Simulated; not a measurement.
## What DFT gives for NaHN

```
N H Na
1.0
     3.39920    0.00000    0.00000
     0.00000    3.50082    0.00000
     1.29616    0.00000    5.80958
N H Na
2 2 2
Direct
  0.16400 0.25000 0.23600
  0.83600 0.75000 0.76400
  0.07300 0.25000 0.38900
  0.92700 0.75000 0.61100
  0.32000 0.25000 0.82100
  0.68000 0.75000 0.17900
```

Method: PBE, no spin polarisation; PAW, plane waves to 420 eV, 8×7×5 Γ-centred mesh, fermi-dirac occupations (width 0.1 eV), atoms fixed.

Charges: Bader charges in e: Na +0.83, H +0.31, N -1.13. In the mean Na gives up most and N takes most.
Stress: The pressure is 13.0 GPa (compression positive), so with the atoms held at these fractions the cell would first expand; the forces are large, so a full relaxation may end otherwise. The principal stresses -0.2, 1.3, 37.9 GPa differ, so its shape would change too.
Formation energy: 0.52 eV an atom against the elements' usual phases (free molecules for gases, crystals otherwise, with no correction for O₂ or N₂), so at this geometry it isn't bound against them. Relaxing would lower it.
Forces: The largest is on H3 (and as large on other atoms): 8.58 eV/Å, components (-1.01, 0.00, 8.52). It makes 180° with the line to a nearest neighbour, N1 at 0.90 Å, pointing away from it.
At the Fermi level: It is a metal, with about 4.8 states/eV a cell as the mean within 0.25 eV of the Fermi level, mostly N p (97 %).

Origin: a known structure type with other elements, at an estimated volume, so it need not be a known compound. Caveats: many states at the Fermi level without spin polarisation, so a magnetic state may lie lower; the Fermi level lies in a narrow band between gaps, which spin or distortion may split; atoms or cell far from equilibrium.

Cost: the run behind this (6 atoms in its input) took 70 s of wall time on one thread (processor not recorded). The program was a development build.
